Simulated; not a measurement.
**Hf2Cl5: competing structures**

Level of theory: DFT PBE, scalar-relativistic, plane waves, PAW. Settings: cutoff 420 eV, Γ-centred meshes spaced at most about 0.3 Å⁻¹, and about 0.25 Å⁻¹ or finer for metals (2π included), Gaussian smearing. No spin polarisation.

The zero of energy is the elements' standard structures at the same level (Cl₂ as a molecule); no fitted shifts are applied.

These are static total energies at zero pressure. Larger cells and other orderings weren't all tried, so the list isn't exhaustive. For metals, differences of a few meV/atom aren't resolved. No dispersion correction is applied, so the spacing and binding between layers, chains or molecules are poorly described (C2/m at 30.1 Å³/atom, C2/m at 25.8 Å³/atom), and this can change margins and order among such cells. These runs have no spin–orbit coupling, which can matter for Hf. In C2/m at 30.1 Å³/atom, P2/m, Cmmm, C2/m at 25.8 Å³/atom an odd number of electrons in the primitive cell allows no gap without spin; a larger cell or a magnetic state could open one. A magnetic state wasn't ruled out in cells without spin, among them C2/m at 30.1 Å³/atom, P2/m, Cmmm, C2/m at 25.8 Å³/atom.

Invented guesses were relaxed alike, and ends that match in structure were merged. ΔE counts from the first row. Coordination counts Cl atoms around Hf (those within 1.25 times the shortest such distance or 1.15 times the sum of covalent radii, 1.27 where that leaves under three). The ends were matched against large subsets of the Crystallography Open Database and the Materials Project, so a missing match doesn't prove that a structure is unreported.

| # | reached from | type and space group | atoms | Å³/atom | coordination | ΔE (meV/atom) | gap on mesh (eV) | in databases |
| --- | --- | --- | --- | --- | --- | --- | --- | --- |
| 1 | Rb2Te5 type (C2/m) | C2/m (No. 12) | 7 | 30.1 | Hf 7 | 0 | 0.00 | no match |
| 2 | Ta2O5 type (P2/m) | P2/m (No. 10) | 7 | 27.8 | Hf 6 | 27 | 0.00 | no match |
| 3 | a cell proposed by chemical analogy, changed on relaxing | Cmmm (No. 65) | 7 | 26.0 | Hf 6 | 35 | 0.00 | no match |
| 4 | Mn2Au5 type (C2/m) | C2/m (No. 12) | 7 | 25.8 | Hf 8 | 93 | 0.00 | no match |

The lowest: Space group C2/m (No. 12), monoclinic, a = 7.430 Å, b = 13.624 Å, c = 4.349 Å, β = 107.0°. Around Hf lie 7 Cl at 2.56–2.66 Å and 2 Hf at 2.95 Å; Cl on a site of symmetry 2/m has 2 Hf at 2.56 Å; Cl on a site of symmetry 1 is surrounded by 3 Hf at 2.60–2.66 Å and 3 Cl at 3.07–3.11 Å. Its energy over the elements is −1.45 eV/atom. A negative formation energy is needed for stability but isn't enough: competing phases decide. An observed structure of this formula, if there is one, may be missing.

Space group C2/m (No. 12). a = 7.430 Å, b = 13.624 Å, c = 4.349 Å, α = 90.00°, β = 106.98°, γ = 90.00°
```
atom  site  symmetry       x       y       z
  Hf    4i         m  0.3600  0.0000  0.1801
  Cl    2a       2/m  0.0000  0.0000  0.0000
  Cl    8j         1  0.6561  0.1126  0.3279
```

The second: Space group P2/m (No. 10), monoclinic, a = 5.291 Å, b = 4.979 Å, c = 7.531 Å, β = 101.7°. Hf is surrounded by 6 Cl at 2.50–2.72 Å and 1 Hf at 2.93 Å; around Cl on a site of symmetry m lie 2 Hf at 2.50 Å; Cl on a second site of symmetry m is surrounded by 3 Hf at 2.55–2.72 Å; Cl on a site of symmetry 2/m has 2 Hf at 2.56 Å. Counting Cl atoms around Hf, the first has Hf 7 and the second has Hf 6. Cells relaxed within their symmetry can be saddle points.

```cif
data_structure
_symmetry_space_group_name_H-M 'P2/m'
_symmetry_Int_Tables_number 10
_cell_length_a 5.2914
_cell_length_b 4.9795
_cell_length_c 7.5310
_cell_angle_alpha 90.000
_cell_angle_beta 101.650
_cell_angle_gamma 90.000
_cell_volume 194.34
loop_
_atom_site_label
_atom_site_type_symbol
_atom_site_symmetry_multiplicity
_atom_site_Wyckoff_symbol
_atom_site_fract_x
_atom_site_fract_y
_atom_site_fract_z
_atom_site_occupancy
Hf1 Hf 2 m 0.36797 0.00000 0.15307 1
Cl1 Cl 2 n 0.33675 0.50000 0.16969 1
Cl2 Cl 2 m 0.86321 0.00000 0.17808 1
Cl3 Cl 1 g 0.50000 0.00000 0.50000 1
```

Some candidate types were left out of the draw beforehand, so a known form may be missing.
